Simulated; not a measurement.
Structure relaxation of KZr

Computed with DFT PBE, scalar-relativistic, plane waves, PAW. Cutoff 420 eV, Γ-centred k mesh, Gaussian smearing, no spin polarisation in the final step.

KZr was placed on the nickel arsenide structure type (P6_3/mmc, No. 194), with K in place of Ni, Zr in place of As, at a guessed volume.

```yaml
crystal:
  lattice:
    - [4.28776, 0.00000, 0.00000]
    - [-2.14388, 3.71331, 0.00000]
    - [0.00000, 0.00000, 6.12538]
  atoms:
    - { symbol: K, position: [0.00000, 0.00000, 0.00000] }
    - { symbol: K, position: [0.00000, 0.00000, 0.50000] }
    - { symbol: Zr, position: [0.33333, 0.66667, 0.25000] }
    - { symbol: Zr, position: [0.66667, 0.33333, 0.75000] }
```

Steps on the 6×6×4 mesh (4 atoms). 12 of 14 steps are shown, and the free energy counts from the last. Trial steps that were taken back and renewals of the plane-wave basis can be among the rows.

```tsv
step	ΔF (meV/atom)	V (Å³/atom)	P (GPa)
1	486.5	24.38	10.68
2	306.0	28.11	5.35
3	218.5	32.06	2.05
5	168.9	37.41	-0.42
6	132.5	37.71	-0.90
7	93.8	36.70	-0.91
8	58.8	35.18	-0.58
9	34.5	33.85	-0.20
10	28.7	32.91	0.12
12	6.6	33.19	0.87
13	0.1	35.12	-0.19
14	0.0	35.12	-0.19
```

A final relaxation ran on a 12×12×10 mesh. The relaxed crystal, P6_3/mmc (No. 194):

Space group P6_3/mmc (No. 194). a = 5.510 Å, b = 5.510 Å, c = 5.286 Å, α = 90.00°, β = 90.00°, γ = 120.00°
```csv
atom,site,symmetry,x,y,z
K,2a,-3m.,0.0000,0.0000,0.0000
Zr,2c,-6m2,0.3333,0.6667,0.2500
```

```yaml
Volume_per_atom: 34.75 Å³
Density: 3.11 g/cm³
Energy_over_the_elements: 2.13 eV/atom
Gap_on_the_12×12×10_mesh: 0 eV (a metal)
```

Energies over the elements count from the elements' standard structures at the same level, with no empirical corrections.

The final run used a 12×12×10 mesh on its 4-atom cell and 0.10 eV smearing. For metals, differences of a few meV/atom aren't resolved.

Symmetry constrained the relaxation, so the result can be a saddle point.

Cost: 3 runs of about 2.2 core-minutes in all, on Intel Xeon Platinum 8375C (Ice Lake) (shared hosts).